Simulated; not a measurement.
Level of theory: DFT PBE, scalar-relativistic, plane waves, PAW. Settings: cutoff 420 eV, Γ-centred meshes spaced at most about 0.3 Å⁻¹, and about 0.25 Å⁻¹ or finer for metals (2π included), Gaussian smearing. No spin polarisation.

These are static total energies at zero pressure.

Compare these two cells of LaY4F, each relaxed at this level.

1.

Space group P4/mmm (No. 123). a = 4.997 Å, b = 4.997 Å, c = 7.317 Å, α = 90.00°, β = 90.00°, γ = 90.00°
```json
{"atom": "La", "site": "1a", "symmetry": "4/mmm", "x": "0.0000", "y": "0.0000", "z": "0.0000"}
{"atom": "Y", "site": "4i", "symmetry": "2mm.", "x": "0.5000", "y": "0.0000", "z": "0.7327"}
{"atom": "F", "site": "1d", "symmetry": "4/mmm", "x": "0.5000", "y": "0.5000", "z": "0.5000"}
```

2.

Space group P6/mmm (No. 191). a = 6.066 Å, b = 6.066 Å, c = 6.024 Å, α = 90.00°, β = 90.00°, γ = 120.00°
```json
{"atom": "La", "site": "1a", "symmetry": "6/mmm", "x": "0.0000", "y": "0.0000", "z": "0.0000"}
{"atom": "Y", "site": "4h", "symmetry": "3m.", "x": "0.3333", "y": "0.6667", "z": "0.7570"}
{"atom": "F", "site": "1b", "symmetry": "6/mmm", "x": "0.0000", "y": "0.0000", "z": "0.5000"}
```

Problem. Which form is favoured at zero pressure, and by what margin per atom?

Solution. Cell 1 is lower, by 24 meV/atom. Cell 1 has space group P4/mmm (No. 123), 30.5 Å³/atom and no gap on its mesh; cell 2 has space group P6/mmm (No. 191), 32.0 Å³/atom and no gap. Counting La or Y atoms around F (for each partner element, those within 1.25 times its shortest distance or 1.15 times the sum of covalent radii, where it is the nearest in units of that sum or under 1.3; the shortest distance is added where it exceeds 1.18 times the sum of covalent radii), cell 1 has F 8 from 3.0 Å and cell 2 has F 2. The denser one is the lower, and pressure would at first widen the difference. In cell 1, around La lie 8 Y at 3.17 Å; Y is surrounded by 2 F at 3.02 Å, 2 La at 3.17 Å, 5 Y at 3.41–3.53 Å and 1 Y at 3.91 Å; F has 8 Y at 3.02 Å. In cell 2, La has 2 F at 3.01 Å and 12 Y at 3.80 Å; around Y lie 2 Y at 2.93–3.10 Å, 3 Y at 3.50 Å, 3 La at 3.80 Å and 3 F at 3.83 Å; around F lie 2 La at 3.01 Å and 12 Y at 3.83 Å. Both come from invented guesses. The lowest form computed isn't among them: it has space group P-6m2 (No. 187), 30.9 Å³/atom and lies 227 meV/atom below the best shown.

For metals, differences of a few meV/atom aren't resolved. Cells relaxed within their symmetry can be saddle points. Some structure types and database cells were kept out of the candidates from the start, so a known form may be missing.
